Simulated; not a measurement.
**Relaxing YHg**

All numbers below come from an electronic-structure code, DFT PBE, scalar-relativistic, plane waves, PAW. Cutoff 420 eV, Γ-centred k mesh, Gaussian smearing, no spin polarisation in the final step.

A relaxed cell is given with its space group left out.

```xyz
6
Lattice="6.8080 0.0000 0.0000 -3.4040 5.8959 0.0000 0.0000 0.0000 4.9007" Properties=species:S:1:pos:R:3 pbc="T T T"
Y     3.4040    0.0000    0.0000
Y     1.7020    2.9479    0.0000
Y    -1.7020    2.9479    0.0000
Hg    0.0000    0.0000    0.0000
Hg    0.0000    3.9306    2.4503
Hg    3.4040    1.9653    2.4503
```

Energies over the elements count from the elements' standard structures at the same level, with no empirical corrections.

(1) What space group does it have?

(2) What is its formation energy per atom?

(3) Is it a metal?

Answers

(1) P6/mmm (No. 191). Conventional cell: a = 6.808 Å, c = 4.901 Å. Around Y lie 4 Hg at 3.14 Å, 2 Hg at 3.40 Å and 4 Y at 3.40 Å; Hg on Wyckoff site a (1 atom of the primitive cell) has 6 Y at 3.40 Å; Hg on Wyckoff site d (2 atoms of the primitive cell) has 6 Y at 3.14 Å.

(2) -0.13 eV/atom.

(3) Yes, bands cross the Fermi level on the 6×6×8 mesh.

The final run used a 6×6×8 mesh on its 6-atom cell and 0.10 eV smearing. The k mesh leaves about 4 meV/atom of noise in metals. Spin–orbit coupling is left out. The cell came from a trial start, so YHg may not exist in this structure.

Cost: 3 runs of about 1.2 core-minutes in all, on Intel Xeon 6975P-C (Granite Rapids) (shared hosts).